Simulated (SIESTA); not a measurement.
The system is TePt.

```
CELL_PARAMETERS angstrom
4.77159 0.00000 0.00000
0.00000 4.77159 0.00000
0.00000 0.00000 5.94064
ATOMIC_POSITIONS crystal
Pt 0.00000 0.50000 0.00000
Pt 0.50000 0.00000 0.50000
Te 0.00000 0.00000 0.25000
Te 0.00000 0.00000 0.75000
```

Measurements of this composition are mostly on another form, of space group No. 166.

Program: SIESTA 5.4.2. Alike in all runs: cell as given; grid cutoff 800 Ry.

Question: Order these runs on this cell by their pressure, lowest first.
A. level PBEsol; potentials or basis PseudoDojo 0.4 standard (PBEsol files), SZP (energy shift 0.002 Ry); spin collinear, zero start; k mesh 5 × 5 × 4; smearing methfessel-paxton 0.001 eV; energy shift 0.002 Ry; other keys smearing = methfessel-paxton; width = 0.001
B. level LDA+U; potentials or basis PseudoDojo 0.4 standard (LDA files), DZP (energy shift 0.002 Ry); spin collinear, ferromagnetic start; U Pt d U = 3 eV; k mesh 5 × 5 × 4; smearing fermi-dirac 0.05 eV; hubbard projector method 1; U from the first cycle yes; energy shift 0.002 Ry
C. level RPBE+U; potentials or basis PseudoDojo 0.4 standard (PBE files, fully relativistic), SZP (energy shift 0.015 Ry); spin non-collinear, ferromagnetic start, SOC; U Pt d U = 4.5 eV; k mesh 4 × 4 × 4; smearing fermi-dirac 0.05 eV; hubbard projector method 2; diagonaliser MRRR; mixed quantity density; energy shift 0.015 Ry; other keys shift = 0.015; diag = MRRR; mix = density

Answer: B (-7.9 GPa), C (-5.9 GPa), A (-4.3 GPa).

Caveats: the basis of atomic orbitals isn't converged, which shifts pressures, moduli and gaps; the U is typed as a test and isn't derived for this compound (some runs); short orbitals over semicore shells can move pressures by several GPa (some runs); semicore shells carry a single zeta, which can move pressures by several GPa and volumes by a few percent (some runs); the potentials were made for another functional, which shifts forces and pressure (some runs).

Runs at the PBE level aren't shown here.

Cost: 3 timed runs behind this (inputs of 4 atoms) took 97 s to 4.9 min of wall time each, on one thread of Arm Neoverse V1. Among them: RPBE+U band structure with spin-orbit coupling, 2.2 min; LDA+U single point, 4.9 min. Launch command of the longest: `siesta < TePt.fdf > TePt.out 2>&1`. Each time covers all that its run computed. The hosts were shared, so the times are rough.
